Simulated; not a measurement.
Geometry optimisation: input, command and trajectory.

```yaml
crystal:
  lattice:
    - [0.0, 2.8903776731, 2.8903776731]
    - [2.8903776731, 0.0, 2.8903776731]
    - [2.8903776731, 2.8903776731, 0.0]
  atoms:
    - { symbol: Hf, position: [0.0, 0.0, 0.0] }
    - { symbol: C, position: [0.5, 0.5, 0.5] }
    - { symbol: C, position: [0.25, 0.25, 0.25] }
    - { symbol: C, position: [0.75, 0.75, 0.75] }
basis:
  ecutwfc: 420
kpoints:
  mp_grid: { grid: [6, 6, 6] }
hamiltonian:
  xc: pbe
scf:
  occupations: { method: gaussian, width: 0.1 }
  lower_state_search: "off"
output:
  forces: true
  stress: true
  eigenvalues: true
relax:
  adjacent_minimum: "off"
  f_tol: 0.04
  max_steps: 70
  cell: { stress_tol: 0.4 }
```

```bash
dft run input.yaml --threads 1 --pin off --max-ram 2560MiB --backend cpu --events-out ev --progress --plain --runs-dir out
```

Computed with DFT PBE, scalar-relativistic, plane waves, PAW.

Of 5 frames 5 are shown, positions in Å and forces in eV/Å; the SCF threshold varies from step to step. Steps run on the plane waves of an earlier cell, with a Pulay correction in the pressure. The basis is chosen afresh for the last frame, the zero of the energies, and at times for earlier ones too; energy and pressure step there, also at an unchanged geometry.

```xyz
4
Lattice="0.0000 2.8904 2.8904 2.8904 0.0000 2.8904 2.8904 2.8904 0.0000" Properties=species:S:1:pos:R:3:forces:R:3 pbc="T T T" step=1 free_energy_over_end_meV_per_atom=162.18 pressure_GPa=-23.29
Hf    0.0000    0.0000    0.0000    0.0000    0.0000    0.0000
C     2.8904    2.8904    2.8904    0.0000    0.0000    0.0000
C     1.4452    1.4452    1.4452    0.0000    0.0000    0.0000
C     4.3356    4.3356    4.3356    0.0000    0.0000    0.0000
4
Lattice="0.0000 2.7530 2.7530 2.7530 0.0000 2.7530 2.7530 2.7530 0.0000" Properties=species:S:1:pos:R:3:forces:R:3 pbc="T T T" step=2 free_energy_over_end_meV_per_atom=3.45 pressure_GPa=-4.94
Hf    0.0000    0.0000    0.0000    0.0000    0.0000    0.0000
C     2.7530    2.7530    2.7530    0.0000    0.0000    0.0000
C     1.3765    1.3765    1.3765    0.0000    0.0000    0.0000
C     4.1294    4.1294    4.1294    0.0000    0.0000    0.0000
4
Lattice="0.0000 2.7202 2.7202 2.7202 0.0000 2.7202 2.7202 2.7202 0.0000" Properties=species:S:1:pos:R:3:forces:R:3 pbc="T T T" step=3 free_energy_over_end_meV_per_atom=-1.66 pressure_GPa=1.29
Hf    0.0000    0.0000    0.0000    0.0000    0.0000    0.0000
C     2.7202    2.7202    2.7202    0.0000    0.0000    0.0000
C     1.3601    1.3601    1.3601    0.0000    0.0000    0.0000
C     4.0804    4.0804    4.0804    0.0000    0.0000    0.0000
4
Lattice="0.0000 2.7269 2.7269 2.7269 0.0000 2.7269 2.7269 2.7269 0.0000" Properties=species:S:1:pos:R:3:forces:R:3 pbc="T T T" step=4 free_energy_over_end_meV_per_atom=-1.80 pressure_GPa=-0.05
Hf    0.0000    0.0000    0.0000    0.0000    0.0000    0.0000
C     2.7269    2.7269    2.7269    0.0000    0.0000    0.0000
C     1.3634    1.3634    1.3634    0.0000    0.0000    0.0000
C     4.0903    4.0903    4.0903    0.0000    0.0000    0.0000
4
Lattice="0.0000 2.7269 2.7269 2.7269 0.0000 2.7269 2.7269 2.7269 0.0000" Properties=species:S:1:pos:R:3:forces:R:3 pbc="T T T" step=5 free_energy_over_end_meV_per_atom=0.00 pressure_GPa=-0.29
Hf    0.0000    0.0000    0.0000    0.0000    0.0000    0.0000
C     2.7269    2.7269    2.7269    0.0000    0.0000    0.0000
C     1.3634    1.3634    1.3634    0.0000    0.0000    0.0000
C     4.0903    4.0903    4.0903    0.0000    0.0000    0.0000
```

The start puts this composition into another compound's structure type, which needn't suit it. At the end the space group is Fm-3m (tolerance 0.05 Å).

Time: 8.3 s on 1 thread of AMD EPYC 7R43 64-Core Processor (Zen 3), on a shared host, peak memory 0.37 GiB.

The k mesh is coarse. Spin–orbit coupling is left out, which can shift energies with elements as heavy as these.